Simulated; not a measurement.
# Two states of CrCuSe2

```
Se Cr Cu
1.0
     3.86826    0.00000    0.00000
    -2.01814    3.31578    0.00000
     0.00000    0.00000   26.84741
Se Cr Cu
4 2 2
Direct
  0.82605 0.05180 0.34730
  0.44200 0.30472 0.59123
  0.79680 0.01457 0.44427
  0.40674 0.24814 0.68340
  0.47773 0.37543 0.40803
  0.09044 0.61055 0.64202
  0.21705 0.76734 0.31660
  0.70299 0.96582 0.53336
```

The numbers come from plane-wave PAW DFT: r2SCAN, dipole correction along c with an applied field of -0.01 V/Å, 500 eV, 5×5×1 (shifted by 0.5, 0, 0 steps) k points, fermi-dirac occupations (width 0.0367 eV). Nothing was relaxed.

State A: Cr5 up, Cr6 up (collinear spin). State B: Cr5 up, Cr6 down (collinear spin).

Compare the two self-consistent states.

State B is lower by 13.1 meV an atom at zero smearing; in free energy at this smearing B lies -11.8 meV an atom from A.

```csv
state,free energy (meV/atom),largest moment in a small sphere (μB),net moment (μB/cell),gap on mesh (eV),pressure (GPa),largest force (eV/Å)
A,11.8,3.20,6.74,metal,2.6,4.63
B,0.0,3.22,0.25,metal,2.6,4.58
```

Origin: a slab in vacuum, so it need not be a known compound. Caveats: the exchange-correlation potential is rough where the density is thin; the k mesh is coarse if the cell is a metal; atoms or cell far from equilibrium; stress is the mean over slab and vacuum.

Of two timed runs behind this (inputs of 8 atoms), the shorter needed 8.6 min of wall time and the longer 9.1 min, on one thread (processor not recorded). The program was a development build.
